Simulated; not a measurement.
Method: DFT PBE, scalar-relativistic, plane waves, PAW. Cutoff 420 eV, Γ-centred meshes of about 0.25 Å⁻¹ or finer for metals and 0.3 Å⁻¹ for insulators (2π included), Gaussian smearing. No spin polarisation.

These are static total energies at zero pressure.

Two relaxed structures of NbIn2Se3:

A.

```
Nb In Se
1.0
     5.49629   -2.39377    0.00000
     5.49629    2.39377    0.00000
    -3.08011    0.00000    6.39698
Nb In Se
1 2 3
Direct
  0.21054 0.21054 0.82785
  0.50467 0.50467 0.13322
  0.37078 0.37078 0.57160
  0.99210 0.99210 0.49423
  0.75966 0.75966 0.82862
  0.16226 0.16226 0.14448
```

B.

```
Nb In Se
1.0
     3.65202    0.00000    0.00000
    -1.82601    3.16275    0.00000
     0.00000    0.00000   13.73361
Nb In Se
1 2 3
Direct
  0.00000 0.00000 0.00000
  0.33333 0.66667 0.64358
  0.66667 0.33333 0.35642
  0.33333 0.66667 0.11681
  0.66667 0.33333 0.88319
  0.00000 0.00000 0.50000
```

Question: Which form is favoured at zero pressure, and by what margin per atom?

Answer: B is lower, by 101 meV/atom. A has space group Cm (No. 8), 28.1 Å³/atom and no gap on its mesh; B has space group P-3m1 (No. 164), 26.4 Å³/atom and no gap. Counting Se atoms around In and Nb (those within 1.25 times the shortest such distance or 1.15 times the sum of covalent radii, 1.27 where that leaves under three; a plus sign parts nearer from farther groups; a slash parts the counts of unlike sites), A has Nb 4, In 3+2/2+4 and B has Nb 6, In 3. In A, Nb is surrounded by 4 Se at 2.45–2.54 Å and 2 In at 3.01–3.03 Å; In on its first site is surrounded by 2 Se at 2.94 Å, 1 Nb at 3.01 Å and 4 Se at 3.55 Å; Se on its first site has 1 Nb at 2.54 Å and 2 In at 2.91 Å; 3 more sites not described. In B, Nb has 6 Se at 2.65 Å; around In lie 3 Se at 2.89 Å; Se on a site of symmetry 3m is surrounded by 3 Nb at 2.65 Å; 1 more site not described. Both come from trial cells of a structure search, whose lowest cell (Pmn2_1, 26.3 Å³/atom) lies 94 meV/atom below the lower of the two.

No dispersion correction is applied, so the spacing and binding between layers, chains or molecules are poorly described (P-3m1), and this can change margins and order among such cells. In Cm, P-3m1 an odd number of electrons in the primitive cell allows no gap without spin; a larger cell or a magnetic state could open one. A magnetic state wasn't ruled out in cells without spin, among them Cm, P-3m1. Cells relaxed within their symmetry can be saddle points. Some types were kept out of the candidates beforehand, so the set may lack a known form.

Time and hardware: 3 of the runs behind this (PBE cell relaxation; inputs of 6 to 12 atoms) needed 73 s to 11 min of wall time each, on 1 to 4 threads of AMD EPYC 7R43 (Zen 3). Launch command of the longest: `dft run input.yaml --threads 1 --pin off --max-ram 2560MiB --backend cpu --events-out ev --progress --plain --runs-dir out`. The hosts were shared, and the program was a development build.
